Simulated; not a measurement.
**Two states of KRb2VF6**

```
Rb K F V
1.0
     6.21926    0.00000    0.00000
    -0.07060   -6.41422    0.00000
     0.00000    0.00000   19.55370
Rb K F V
2 1 6 1
Direct
  0.11204 0.39265 0.44842
  0.60875 0.88646 0.44620
  0.11638 0.88078 0.56136
  0.38488 0.60634 0.56173
  0.83506 0.60578 0.55883
  0.82987 0.16583 0.56146
  0.39444 0.17133 0.56530
  0.11030 0.89360 0.43470
  0.61764 0.38728 0.46267
  0.61248 0.39285 0.56106
```

Single point with LDA, with U_eff = 2.49 eV on V d (atomic projectors), dipole correction along c. Cutoff 420 eV, PAW datasets, 3×3×1 Γ-centred k mesh, methfessel-paxton filling (width 0.0206 eV).

State A: no moments (no spin polarisation). State B: V10 up (collinear spin).

Task: Compare the two self-consistent states.

Result: State B is lower by 160.3 meV an atom at zero smearing.

| state | free energy (meV/atom) | largest moment in a small sphere (μB) | net moment (μB/cell) | gap on mesh (eV) | pressure (GPa) | largest force (eV/Å) |
| --- | --- | --- | --- | --- | --- | --- |
| A | 160.3 | 0.00 | 0.00 | 0.50 | -1.6 | 1.73 |
| B | 0.0 | 1.52 | 2.00 | 1.50 | -1.5 | 1.49 |

Origin: a slab in vacuum, so it need not be a known compound. Caveats: the exchange-correlation potential is rough where the density is thin; an odd or shifted mesh can miss the band edges, so this level's true gap may be smaller; stress is the mean over slab and vacuum; atoms or cell far from equilibrium.

Cost: of two timed runs behind this (inputs of 10 atoms), the shorter took 30 s of wall time and the longer 48 s, on 4 threads (processor not recorded). The program was a development build.
